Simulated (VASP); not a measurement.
A run of VASP 6.6.1:

The input INCAR:

```
SYSTEM = BP
ALGO = Normal
ANDERSEN_PROB = 0.0
EDIFF = 1E-5
ENCUT = 520
GGA = PE
IBRION = 0
ISIF = 2
ISMEAR = 1
ISYM = 0
LASPH = .True.
LCHARG = .True.
LREAL = .False.
LWAVE = .False.
MDALGO = 1
NELM = 100
NELMIN = 4
NSW = 40
POTIM = 1.0
PREC = Accurate
RANDOM_SEED = 795182 0 0
SIGMA = 0.15
TEBEG = 1200.0
TEEND = 1200.0
```

The input KPOINTS:

```
k-points
0
Gamma
  3 3 5
  0 0 0
```

The input POSCAR:

```
BP
1.0
   -2.3482780000      2.2638760000      4.6128740000
    2.2019220000     -2.2573160000      4.5364160000
    2.2523480000      2.2378440000     -0.0349490000
P B
4 4
Direct
    0.1261630000      0.1220400000      0.4983570000
    0.1290140000      0.6225930000      0.9928800000
    0.6212520000      0.6280570000      0.4993490000
    0.5061020000      0.9993130000      0.5057290000
    0.6244500000      0.1330090000      0.9979780000
    0.9997150000      0.9999470000      0.9971950000
    0.0032340000      0.5006990000      0.5093690000
    0.5046550000      0.4968840000      0.9962770000
```

Potentials or basis: VASP PAW PBE potentials, release 64 (P, B).

The run is started by

```bash
$ cat potpaw_PBE.64/P/POTCAR potpaw_PBE.64/B/POTCAR > POTCAR
$ mpirun -np 1 vasp_std > vasp.out
```

Hardware: 1 thread of Intel(R) Xeon(R) Platinum 8488C (Sapphire Rapids), with other jobs on the host.

**Question.** Estimate the wall time of this run.

**Answer.** Run time: 8 min on 1 thread of Intel(R) Xeon(R) Platinum 8488C (Sapphire Rapids), on a shared host, peak memory 0.25 GiB. Counts: scf iterations 170, k points 23, ion steps 40.
